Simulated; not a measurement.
**Polymorphs of Nb₂GaP₃**

Level of theory: DFT PBE, scalar-relativistic, plane waves, PAW. Settings: cutoff 420 eV, Γ-centred meshes spaced at most about 0.3 Å⁻¹, and about 0.25 Å⁻¹ or finer for metals (2π included), Gaussian smearing. No spin polarisation.

Formation energies are uncorrected and refer to the elements' standard structures at the same level. The references include black phosphorus.

Temperature and zero-point effects are left out. Only the structures computed here compete, so a lower one can exist. The reference form of P is held partly by dispersion forces, which this level lacks.

Invented guesses were relaxed alike, and ends that match in structure were merged. ΔE counts from the first row. Coordination counts P atoms around Ga and Nb (those within 1.25 times the shortest such distance or 1.15 times the sum of covalent radii; a plus sign parts nearer from farther groups; the shortest distance is added where it is long for a bond). The ends were matched against large subsets of the Crystallography Open Database and the Materials Project, so a missing match doesn't prove that a structure is unreported.

| # | reached from | type and space group | atoms | Å³/atom | coordination | ΔE (meV/atom) | gap on mesh (eV) | in databases |
| --- | --- | --- | --- | --- | --- | --- | --- | --- |
| 1 | Ge3Te2Se type (P-3m1) | P-3m1 (No. 164) | 6 | 17.0 | Nb 6, Ga 6 | 0 | 0.00 | no match |
| 2 | GdB2Ir3 type (P6/mmm) | P6/mmm (No. 191) | 6 | 20.1 | Nb 6, Ga 12 from 3.6 Å | 342 | 0.00 | no match |
| 3 | Gd2CoNi3 type (P-6m2) | P-6m2 (No. 187) | 6 | 16.0 | Nb 6+3, Ga 3 | 601 | 0.00 | no match |
| 4 | random cell | Cmmm (No. 65) | 6 | 19.2 | Nb 4, Ga 2 | 761 | 0.00 | no match |
| 5 | random cell | P4/mmm (No. 123) | 6 | 27.5 | Nb 2, Ga 4+8 from 3.5 Å | 1202 | 0.00 | no match |

The lowest: Space group P-3m1 (No. 164), trigonal, a = 3.568 Å, c = 9.275 Å. Around Nb lie 3 P at 2.45 Å and 3 P at 2.65 Å; around Ga lie 6 P at 2.63 Å; P on a site of symmetry -3m has 6 Nb at 2.45 Å; P on a site of symmetry 3m has 3 Ga at 2.63 Å and 3 Nb at 2.65 Å. Its energy over the elements is −0.50 eV/atom. It lies below the elements, which doesn't yet make it stable against other compounds or structures. An observed structure of this formula, if there is one, may be missing.

```xyz
6
Lattice="3.5679 0.0000 0.0000 -1.7839 3.0899 0.0000 0.0000 0.0000 9.2749" Properties=species:S:1:pos:R:3 pbc="T T T"
Nb    0.0000    2.0599    5.9668
Nb    1.7839    1.0300    3.3081
Ga    0.0000    0.0000    0.0000
P     0.0000    0.0000    4.6375
P     0.0000    2.0599    1.6368
P     1.7839    1.0300    7.6382
```

The second: Space group P6/mmm (No. 191), hexagonal, a = 6.507 Å, c = 3.289 Å. Nb is surrounded by 6 P at 2.50 Å, 2 Nb at 3.29 Å, 3 Ga at 3.76 Å and 3 Nb at 3.76 Å; around Ga lie 2 Ga at 3.29 Å, 12 P at 3.65 Å and 6 Nb at 3.76 Å; P is surrounded by 4 Nb at 2.50 Å, 6 P at 3.25–3.29 Å and 4 Ga at 3.65 Å. Counting P atoms around Ga and Nb, the first has Nb 6, Ga 6 and the second has Nb 6, Ga 12 from 3.6 Å. Cells relaxed within their symmetry can be saddle points. Some types were kept out of the candidates beforehand, so the set may lack a known form.
